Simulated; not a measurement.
# Every step of a relaxation of Au (square monolayer)

DFT, PBE, PAW with the program's default frozen-core files, scalar-relativistic; a Γ-centred 11×11×1 k mesh, Fermi–Dirac smearing of 0.05 eV, no spin polarisation. The run relaxes the plane's vectors and the atoms.

Command: `dft run input.yaml --threads 1 --pin off --max-ram 3584MiB --backend cpu --events-out ev --progress --plain --runs-dir out` It took 13 s on 1 thread of Arm Neoverse V1, with other jobs on the host, peak memory 0.38 GiB.

```yaml
crystal:
  lattice:
    - [2.72, 0.0, 0.0]
    - [0.0, 2.72, 0.0]
    - [0.0, 0.0, 22.0]
  atoms:
    - { symbol: Au, position: [0.0, 0.0, 0.5] }
  periodic: [true, true, false]
kpoints:
  mp_grid: { grid: [11, 11, 1] }
scf:
  occupations: { method: fermi_dirac, width: 0.05 }
hamiltonian:
  xc: pbe
  pseudopotentials: { kind: paw }
output:
  forces: true
  stress: true
  write_density: true
  write_potential: true
  elf: true
  volumetric_format: npy
relax:
  f_tol: 0.01
  max_steps: 60
  cell: {}
```

The program lengthens the vector along the normal, which doesn't repeat.

Each step lists its free energy a cell above the last geometry, the cell vectors (Å), and Cartesian positions (Å) with forces (eV/Å).

The first step:

```
step 1  dF = 24.44 meV
  cell 2.7200 0.0000 0.0000  0.0000 2.7200 0.0000  0.0000 0.0000 23.8000
  Au 0.0000 0.0000 11.0000   0.0000 0.0000 0.0000
```

Spin–orbit coupling is left out, which matters for the heavy atoms. Where bands touch without spin–orbit coupling, it can open a gap.

**Question.** Where does the relaxation end, and by which steps?

**Answer.** After 3 geometries, with a shortest distance of 2.658 Å. The further steps:
```
step 2  dF = 0.04 meV
  cell 2.6605 0.0000 0.0000  0.0000 2.6605 0.0000  0.0000 0.0000 23.8000
  Au 0.0000 0.0000 11.0000   0.0000 0.0000 0.0000
step 3  dF = 0.00 meV
  cell 2.6580 0.0000 0.0000  0.0000 2.6580 0.0000  0.0000 0.0000 23.8000
  Au 0.0000 0.0000 11.0000   0.0000 0.0000 0.0000
step 4  dF = 0.38 meV  (same geometry on a basis chosen anew; earlier energies don't compare to the last digit)
  cell 2.6580 0.0000 0.0000  0.0000 2.6580 0.0000  0.0000 0.0000 23.8000
  Au 0.0000 0.0000 11.0000   0.0000 0.0000 0.0000
```
